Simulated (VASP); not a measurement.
# SnGe2 (P-3m1) in VASP: further runs

Runs on SnGe2. Level: PBEsol. Tasks: single point.

Program: VASP 6.6.1. These are calculated values, not measurements. Logs are shortened: lines on timing, memory, paths and dates and some standing lists are left out, and cuts for length are marked.

**1. The structure**

Symmetry: P-3m1, No. 164, trigonal system. Conventional cell: a = 4.242 Å, b = 4.242 Å, c = 10.358 Å, α = 90.00°, β = 90.00°, γ = 120.00°. Around Ge (site symmetry 3m) lie 1 Ge at 2.45 Å and 3 Sn at 2.62 Å. Ge (site symmetry 3m) has 3 Ge at 2.56 Å and 1 Sn at 2.66 Å as nearest neighbours. Sn (site symmetry 3m) is surrounded by 4 Ge at 2.62 to 2.66 Å.

The cell was built by a generator and needn't be a form met in nature.

**2. Single point, PBEsol**

INCAR reads:

```
PREC = Accurate
ENCUT = 520
EDIFF = 1E-7
ISMEAR = -1
SIGMA = 0.02
LREAL = False
LASPH = True
NELM = 100
ALGO = Fast
ISIF = 2
LWAVE = False
LCHARG = False
GGA = PS
NBANDS = 51
```

KPOINTS reads:

```
Automatic mesh
0
Gamma
  6 6 2
```

POSCAR reads:

```
SnGe2
1.0
    4.2416974267      0.0000000000      0.0000000000
   -2.1208487133      3.6734177267      0.0000000000
    0.0000000000      0.0000000000     10.3577214391
Ge Sn
4 2
Direct
    0.0000000000      0.0000000000      0.8818589600
    0.6666666667      0.3333333333      0.5355174596
    0.3333333333      0.6666666667      0.4644825404
    0.0000000000      0.0000000000      0.1181410400
    0.3333333333      0.6666666667      0.2080188601
    0.6666666667      0.3333333333      0.7919811399
```

Potentials or basis: VASP PAW PBE potentials, release 64 (Ge_d, Sn_d).

On the command line:

```bash
$ cat potpaw_PBE.64/Ge_d/POTCAR potpaw_PBE.64/Sn_d/POTCAR > POTCAR
$ mpirun -np 1 vasp_std > vasp.out
```

OUTCAR:

```text
PREC = Accurate
   ENCUT = 520
   EDIFF = 1E-7
   ISMEAR = -1
   LREAL = False
   LASPH = True
   NELM = 100
   ISIF = 2
   GGA = PS

 ion  position               nearest neighbor table
   1  0.000  0.000  0.882-   4 2.45   6 2.62   6 2.62   6 2.62
   2  0.667  0.333  0.536-   3 2.56   3 2.56   3 2.56   6 2.66
   3  0.333  0.667  0.464-   2 2.56   2 2.56   2 2.56   5 2.66
   4  0.000  0.000  0.118-   1 2.45   5 2.62   5 2.62   5 2.62
   5  0.333  0.667  0.208-   4 2.62   4 2.62   4 2.62   3 2.66
   6  0.667  0.333  0.792-   1 2.62   1 2.62   1 2.62   2 2.66

  LATTYP: Found a hexagonal cell.
 ALAT       =     4.2416974267
 C/A-ratio  =     2.4418812558

  Lattice vectors:

 A1 = (   4.2416974267,   0.0000000000,   0.0000000000)
 A2 = (  -2.1208487133,   3.6734177267,   0.0000000000)
 A3 = (   0.0000000000,   0.0000000000,  10.3577214391)

Analysis of symmetry for initial positions (statically):
=====================================================================
 Subroutine PRICEL returns:
 Original cell was already a primitive cell.

 Routine SETGRP: Setting up the symmetry group for a
 hexagonal supercell.

 Subroutine GETGRP returns: Found 12 space group operations
 (whereof 12 operations were pure point group operations)
 out of a pool of 24 trial point group operations.

The static configuration has the point symmetry D_3d.

Analysis of symmetry for dynamics (positions and initial velocities):
=====================================================================
 Subroutine PRICEL returns:
 Original cell was already a primitive cell.

 Routine SETGRP: Setting up the symmetry group for a
 hexagonal supercell.

 Subroutine GETGRP returns: Found 12 space group operations
 (whereof 12 operations were pure point group operations)
 out of a pool of 24 trial point group operations.

The dynamic configuration has the point symmetry D_3d.

 Subroutine INISYM returns: Found 12 space group operations
 (whereof 12 operations are pure point group operations),
 and found     1 'primitive' translations

----------------------------------------------------------------------------------------

                                     Primitive cell

  volume of cell :     161.3891

  direct lattice vectors                    reciprocal lattice vectors
     4.241697427  0.000000000  0.000000000     0.235754675  0.136113025  0.000000000
    -2.120848713  3.673417727  0.000000000     0.000000000  0.272226051  0.000000000
     0.000000000  0.000000000 10.357721439     0.000000000  0.000000000  0.096546331

  length of vectors
     4.241697427  4.241697427 10.357721439     0.272226051  0.272226051  0.096546331

  position of ions in fractional coordinates (direct lattice)
     0.000000000  0.000000000  0.881858960
     0.666666667  0.333333333  0.535517460
     0.333333333  0.666666667  0.464482540
     0.000000000  0.000000000  0.118141040
     0.333333333  0.666666667  0.208018860
     0.666666667  0.333333333  0.791981140

  ion indices of the primitive-cell ions
   primitive index   ion index
                 1           1
                 2           2
                 3           3
                 4           4
                 5           5
                 6           6

----------------------------------------------------------------------------------------

 KPOINTS: Automatic mesh

Automatic generation of k-mesh.
 Grid dimensions read from file:
 generate k-points for:    6    6    2

 Generating k-lattice:

  Cartesian coordinates                     Fractional coordinates (reciprocal lattice)
     0.039292446  0.022685504  0.000000000     0.166666667  0.000000000  0.000000000
     0.000000000  0.045371008  0.000000000     0.000000000  0.166666667  0.000000000
     0.000000000  0.000000000  0.048273165     0.000000000  0.000000000  0.500000000

  Length of vectors
     0.045371008  0.045371008  0.048273165

  Shift w.r.t. Gamma in fractional coordinates (k-lattice)
     0.000000000  0.000000000  0.000000000

 Subroutine IBZKPT returns following result:
 ===========================================

 Found     14 irreducible k-points:

 Following reciprocal coordinates:
            Coordinates               Weight
  0.000000  0.000000  0.000000      1.000000
  0.166667  0.000000  0.000000      6.000000
  0.333333  0.000000  0.000000      6.000000
  0.500000 -0.000000  0.000000      3.000000
  0.166667  0.166667  0.000000      6.000000
  0.333333  0.166667  0.000000     12.000000
  0.333333  0.333333  0.000000      2.000000
  0.000000  0.000000  0.500000      1.000000
  0.166667  0.000000  0.500000      6.000000
  0.333333  0.000000  0.500000      6.000000
  0.500000 -0.000000  0.500000      3.000000
  0.166667  0.166667  0.500000      6.000000
  0.333333  0.166667  0.500000     12.000000
  0.333333  0.333333  0.500000      2.000000
   k-points           NKPTS =     14   k-points in BZ     NKDIM =     14   number of bands    NBANDS=     51
   number of dos      NEDOS =    301   number of ions     NIONS =      6
   total plane-waves  NPLWV =  81920
   dimension x,y,z NGX =    32 NGY =   32 NGZ =   80
   dimension x,y,z NGXF=    64 NGYF=   64 NGZF=  160
   ions per type =               4   2
   NGX,Y,Z   is equivalent  to a cutoff of  12.54, 12.54, 12.84 a.u.
   NGXF,Y,Z  is equivalent  to a cutoff of  25.08, 25.08, 25.68 a.u.
 SYSTEM =  unknown system
   PREC   = accura    normal or accurate (medium, high low for compatibility)
   ISTART =      0    job   : 0-new  1-cont  2-samecut
   ICHARG =      2    charge: 1-file 2-atom 10-const
   ISPIN  =      1    spin polarized calculation?
   LNONCOLLINEAR =      F non collinear calculations
   LSORBIT =      F    spin-orbit coupling
   LASPH  =      T    aspherical Exc in radial PAW
   ENCUT  =  520.0 eV  38.22 Ry    6.18 a.u.   7.89  7.89 19.26*2*pi/ulx,y,z
   NELM   =    100;   NELMIN=  2; NELMDL= -5     # of ELM steps
   EDIFF  = 0.1E-06   stopping-criterion for ELM
   LREAL  =      F    real-space projection
   EDIFFG = 0.1E-05   stopping-criterion for IOM
   NSW    =      0    number of steps for IOM
   IBRION =     -1    ionic relax: 0-MD 1-quasi-New 2-CG
   NFREE  =      0    steps in history (QN), initial steepest desc. (CG)
   ISIF   =      2    stress and relaxation
   ISYM   =      2    0-nonsym 1-usesym 2-fastsym
   POTIM  = 0.5000    time-step for ionic-motion
   TEBEG  =    0.0;   TEEND  =   0.0 temperature during run
   PSTRESS=    0.0 pullay stress
   NELECT =      84.0000    total number of electrons
   NUPDOWN=      -1.0000    fix difference up-down
   EMIN   =  10.00;   EMAX   =-10.00  energy-range for DOS
   EFERMI =   0.00;   METHOD = LEGACY
   ISMEAR =    -1;   SIGMA  =   0.02  broadening in eV -4-tet -1-fermi 0-gaus
   EFERMI_NEDOS =   21; number of points for ismear=-14 and -15
   IALGO  =     68    algorithm
   IMIX   =      4    mixing-type and parameters
     AMIX     =   0.40;   BMIX     =  1.00
     AMIX_MAG =   1.60;   BMIX_MAG =  1.00
  volume/ion in A,a.u.               =      26.90       181.52
  Fermi-wavevector in a.u.,A,eV,Ry     =   1.316871  2.488525 23.594527  1.734149
  Thomas-Fermi vector in A             =   2.446952
   LORBIT       =      0    0 simple, 1 ext, 2 COOP (PROOUT), +10 PAW based schemes
   GGA     = PS    functional components
   LHFCALC =     F    Hartree Fock is set to
   AEXX    =    0.0000 exact exchange contribution
   IVDW    =     0    specifies the selected vdW correction
   LEPSILON=     F    determine dielectric tensor
   LRPA    =     F    only Hartree local field effects (RPA)
 non-spin polarized calculation
 RMM-DIIS sequential band-by-band and
  energy-cutoff  :      520.00
  volume of cell :      161.39
 maximum number of plane-waves:      4374
 NGX is ok and might be reduce to    32
   NGX = 15   NGY = 15   NGZ = 39

 number of electron      84.0000027 magnetization

 Free energy of the ion-electron system (eV)
  ---------------------------------------------------
  ext. energy  EPLUGINS =         0.00000000
  ---------------------------------------------------
  free energy    TOTEN  =       -27.86808731 eV

  energy without entropy =      -27.86624024  energy(sigma->0) =      -27.86716377

 E-fermi :   4.8649     XC(G=0):  -9.6236

 val. band max:        4.8639258125   @ k =   0.0000   0.0000   0.5000
 cond. band min:       4.9969593963   @ k =   0.0000   0.0000   0.0000
 fundamental gap:      0.1330335838
 Fermi energy:         4.8649136782

 k-point     1 :       0.0000    0.0000    0.0000
  band No.  band energies     occupation
      1     -19.8086      2.00000
      2     -19.8086      2.00000
      3     -19.7636      2.00000
      4     -19.7636      2.00000
      5     -19.7477      2.00000
      6     -19.7049      2.00000
[... 43 lines left out ...]
     50       8.5282      0.00000
     51       8.5702      0.00000

 k-point     2 :       0.1667    0.0000    0.0000
  band No.  band energies     occupation
      1     -19.8164      2.00000
      2     -19.8139      2.00000
      3     -19.7630      2.00000
      4     -19.7527      2.00000
      5     -19.7451      2.00000
      6     -19.6993      2.00000
[... 43 lines left out ...]
     50       8.9272      0.00000
     51       9.0308      0.00000

 k-point     3 :       0.3333    0.0000    0.0000
  band No.  band energies     occupation
      1     -19.8261      2.00000
      2     -19.8160      2.00000
      3     -19.7753      2.00000
      4     -19.7413      2.00000
      5     -19.7379      2.00000
      6     -19.6853      2.00000
[... 43 lines left out ...]
     50       9.6601      0.00000
     51       9.8840      0.00000
[... 487 lines left out ...]
 k-point    13 :       0.3333    0.1667    0.5000
  band No.  band energies     occupation
      1     -19.8396      2.00000
      2     -19.8042      2.00000
      3     -19.7839      2.00000
      4     -19.7354      2.00000
      5     -19.7252      2.00000
      6     -19.6931      2.00000
[... 43 lines left out ...]
     50       9.6297      0.00000
     51       9.9729      0.00000

 k-point    14 :       0.3333    0.3333    0.5000
  band No.  band energies     occupation
      1     -19.8477      2.00000
      2     -19.7923      2.00000
      3     -19.7923      2.00000
      4     -19.7249      2.00000
      5     -19.7080      2.00000
      6     -19.7080      2.00000
[... 43 lines left out ...]
     50      10.2080      0.00000
     51      10.6199      0.00000

------------------------ aborting loop because EDIFF is reached ----------------------------------------

  FORCE on cell =-STRESS in cart. coord.  units (eV):
  Direction    XX          YY          ZZ          XY          YZ          ZX
  --------------------------------------------------------------------------------------
  -------------------------------------------------------------------------------------
  Total       -0.3625010     -0.3625010     -0.1463967     -0.0000000      0.0000000     -0.0000000
  in kB       -3.5986991     -3.5986991     -1.4533419     -0.0000000      0.0000000     -0.0000000
  external PRESSURE =      -2.8835800 kB  Pullay stress =       0.0000000 kB

 VOLUME and BASIS-vectors are now :
 -----------------------------------------------------------------------------
  energy-cutoff  :      520.00
  volume of cell :      161.39
      direct lattice vectors                 reciprocal lattice vectors
     4.241697427  0.000000000  0.000000000     0.235754675  0.136113025  0.000000000
    -2.120848713  3.673417727  0.000000000     0.000000000  0.272226051  0.000000000
     0.000000000  0.000000000 10.357721439     0.000000000  0.000000000  0.096546331

 POSITION                                       TOTAL-FORCE (eV/Angst)
 -----------------------------------------------------------------------------------
      0.00000      0.00000      9.13405        -0.000000      0.000000     -0.014277
      2.12085      1.22447      5.54674         0.000000      0.000000     -0.076237
     -0.00000      2.44895      4.81098        -0.000000      0.000000      0.076237
      0.00000      0.00000      1.22367         0.000000     -0.000000      0.014277
     -0.00000      2.44895      2.15460         0.000000      0.000000      0.019342
      2.12085      1.22447      8.20312         0.000000     -0.000000     -0.019342
 -----------------------------------------------------------------------------------
    total drift:                                0.000000      0.000000      0.000000

  FREE ENERGIE OF THE ION-ELECTRON SYSTEM (eV)
  ---------------------------------------------------
  free  energy   TOTEN  =       -27.8680873130 eV

  energy  without entropy=      -27.8662402367  energy(sigma->0) =      -27.86716377
```

Wall time 97 s (1 thread of Intel Xeon 6975P-C (Granite Rapids), shared host); peak memory 0.31 GiB.

Results:

```
Free energy            : -27.8681 eV
Pressure               : -0.3 GPa
Largest force          : 0.076 eV/Å
Band gap on the k mesh : none (metal or under the smearing width)
```

Forces on the atoms (eV/Å):
```
Ge   0.000  0.000 -0.014
Ge   0.000  0.000 -0.076
Ge   0.000  0.000  0.076
Ge   0.000  0.000  0.014
Sn   0.000  0.000  0.019
Sn   0.000  0.000 -0.019
```

Stress tensor (GPa, compression positive):
```
-0.36  0.00  0.00
 0.00 -0.36  0.00
 0.00  0.00 -0.15
```

Caveat: the PAW data sets were made with another functional, which shifts forces and pressure a little.

**3. Single point, PBEsol**

INCAR reads:

```
  PREC = Accurate
  ENCUT = 520
  EDIFF = 1E-7
  ISMEAR = 1
  SIGMA = 0.05
  LREAL = False
  LASPH = True
  NELM = 100
  ALGO = Fast
  ISIF = 2
  LWAVE = False
  LCHARG = True
  GGA = PS
  LELF = True
  LVHAR = True
  NBANDS = 51
```

KPOINTS reads:

```
regular mesh
0
Gamma
  6 6 2
```

POSCAR is that of step 2.

Potentials or basis: VASP PAW PBE potentials, release 64 (Ge_d, Sn_d).

On the command line:

```bash
$ cat potpaw_PBE.64/Ge_d/POTCAR potpaw_PBE.64/Sn_d/POTCAR > POTCAR
$ mpirun -np 1 vasp_std > vasp.out
```

OUTCAR:

```text
PREC = Accurate
   ENCUT = 520
   EDIFF = 1E-7
   ISMEAR = 1
   LREAL = False
   LASPH = True
   NELM = 100
   ISIF = 2
   GGA = PS

 ion  position               nearest neighbor table
   1  0.000  0.000  0.882-   4 2.45   6 2.62   6 2.62   6 2.62
   2  0.667  0.333  0.536-   3 2.56   3 2.56   3 2.56   6 2.66
   3  0.333  0.667  0.464-   2 2.56   2 2.56   2 2.56   5 2.66
   4  0.000  0.000  0.118-   1 2.45   5 2.62   5 2.62   5 2.62
   5  0.333  0.667  0.208-   4 2.62   4 2.62   4 2.62   3 2.66
   6  0.667  0.333  0.792-   1 2.62   1 2.62   1 2.62   2 2.66
[... 953 lines left out ...]
  -------------------------------------------------------------------------------------
  Total       -0.3582652     -0.3582652     -0.1378363     -0.0000000      0.0000000     -0.0000000
  in kB       -3.5566489     -3.5566489     -1.3683591     -0.0000000      0.0000000     -0.0000000
  external PRESSURE =      -2.8272189 kB  Pullay stress =       0.0000000 kB

 VOLUME and BASIS-vectors are now :
 -----------------------------------------------------------------------------
  energy-cutoff  :      520.00
  volume of cell :      161.39
      direct lattice vectors                 reciprocal lattice vectors
     4.241697427  0.000000000  0.000000000     0.235754675  0.136113025  0.000000000
    -2.120848713  3.673417727  0.000000000     0.000000000  0.272226051  0.000000000
     0.000000000  0.000000000 10.357721439     0.000000000  0.000000000  0.096546331

 POSITION                                       TOTAL-FORCE (eV/Angst)
 -----------------------------------------------------------------------------------
      0.00000      0.00000      9.13405        -0.000000      0.000000     -0.012261
      2.12085      1.22447      5.54674        -0.000000      0.000000     -0.077046
     -0.00000      2.44895      4.81098         0.000000      0.000000      0.077046
      0.00000      0.00000      1.22367         0.000000     -0.000000      0.012261
     -0.00000      2.44895      2.15460         0.000000     -0.000000      0.020985
      2.12085      1.22447      8.20312         0.000000      0.000000     -0.020985
 -----------------------------------------------------------------------------------
    total drift:                                0.000000      0.000000      0.000000

  FREE ENERGIE OF THE ION-ELECTRON SYSTEM (eV)
  ---------------------------------------------------
  free  energy   TOTEN  =       -27.8671659777 eV

  energy  without entropy=      -27.8662651140  energy(sigma->0) =      -27.86686569
```

It took 93 s on 1 thread of Intel Xeon 6975P-C (Granite Rapids), shared host; peak memory 0.31 GiB.

What came out:

```yaml
Free_energy: -27.8672 eV
Pressure: -0.3 GPa
Largest_force: 0.077 eV/Å
Band_gap_on_the_k_mesh: none (metal or under the smearing width)
```

Forces in eV/Å, atoms in the order of the input:
```
Ge   0.000  0.000 -0.012
Ge   0.000  0.000 -0.077
Ge   0.000  0.000  0.077
Ge   0.000  0.000  0.012
Sn   0.000  0.000  0.021
Sn   0.000  0.000 -0.021
```

Caveat: the PAW data sets were made with another functional, which shifts forces and pressure a little.

**4. Single point, PBEsol**

INCAR reads:

```
SYSTEM = SnGe2
ALGO     = Fast           ! electronic algorithm
EDIFF    = 1E-6           ! SCF threshold, eV
ENCUT    = 520            ! plane-wave cutoff, eV
GGA      = PS             ! functional
ISIF     = 2              ! what is computed and relaxed
ISMEAR   = -1             ! smearing method
LASPH    = .TRUE.         ! aspherical terms in the spheres
LCHARG   = .TRUE.         ! write CHGCAR
LELF     = .TRUE.         ! ELF
LREAL    = .FALSE.        ! projectors in reciprocal space
LVHAR    = .TRUE.       
LWAVE    = .FALSE.        ! write WAVECAR
NBANDS   = 51             ! bands
NELM     = 100            ! most SCF steps
PREC     = Accurate       ! precision mode
SIGMA    = 0.02           ! smearing width, eV
```

KPOINTS reads:

```
k-points
0
G
  6 6 2
  0 0 0
```

POSCAR is that of step 3.

On the command line:

```bash
$ cat potpaw_PBE.64/Ge_d/POTCAR potpaw_PBE.64/Sn_d/POTCAR > POTCAR
$ mpirun -np 1 vasp_std > vasp.out
```

Wall time 75 s (1 thread of Intel Xeon 6975P-C (Granite Rapids), shared host); peak memory 0.31 GiB.

The run converged. Its results:

```yaml
Free_energy: -27.8681 eV
Pressure: -0.3 GPa
Largest_force: 0.076 eV/Å
Band_gap_on_the_k_mesh: none (metal or under the smearing width)
```

Forces on the atoms (eV/Å):
```
Ge   0.000  0.000 -0.014
Ge   0.000  0.000 -0.076
Ge   0.000  0.000  0.076
Ge   0.000  0.000  0.014
Sn   0.000  0.000  0.019
Sn   0.000  0.000 -0.019
```

Stress tensor (GPa, compression positive):
```
-0.38  0.00  0.00
 0.00 -0.38  0.00
 0.00  0.00 -0.17
```

Levels at points of the mesh, in eV from the Fermi level:
| k point | band 38 | band 39 | band 40 | band 41 | band 42 | band 43 | band 44 | band 45 | band 46 | band 47 |
| --- | --- | --- | --- | --- | --- | --- | --- | --- | --- | --- |
| (0.00, 0.00, 0.00) | -1.05 | -0.88 | -0.88 | 0.13 | 0.27 | 0.27 | 0.46 | 0.48 | 2.47 | 2.47 |
| (0.50, 0.00, 0.00) | -2.70 | -2.63 | -2.57 | -1.86 | -1.41 | 0.71 | 0.82 | 1.28 | 1.83 | 3.47 |
| (0.00, 0.00, 0.50) | -1.24 | -0.60 | -0.60 | -0.40 | 0.00 | 0.00 | 0.52 | 1.34 | 2.92 | 2.92 |
| (0.50, 0.00, 0.50) | -3.21 | -2.49 | -2.33 | -1.15 | -1.08 | -0.01 | 1.04 | 1.16 | 2.53 | 2.60 |

Caveat: the PAW data sets were made with another functional, which shifts forces and pressure a little.

**5. Overview**

| smearing | further INCAR settings | gap on the mesh (eV) | pressure (GPa) | largest force (eV/Å) |
| --- | --- | --- | --- | --- |
| fermi-dirac 0.02 eV | ALGO = Fast; EDIFF = 1e-07; NBANDS = 51 | none | -0.3 | 0.08 |
| methfessel-paxton 0.05 eV | ALGO = Fast; EDIFF = 1e-07; NBANDS = 51 | none | -0.3 | 0.08 |
| fermi-dirac 0.02 eV | ALGO = Fast; EDIFF = 1e-06; NBANDS = 51 | none | -0.3 | 0.08 |

Alike in all rows: task single point; level PBEsol; potentials or basis VASP PAW PBE potentials, release 64 (Ge_d, Sn_d); no spin polarisation; cell as given; k mesh 6 × 6 × 2; cutoff (eV) 520.

Every run on the cell as given and a fine mesh finds a metal.

Caveats: the PAW data sets were made with another functional, which shifts forces and pressure a little.

Absolute energies hang on the potentials; compare differences alone.
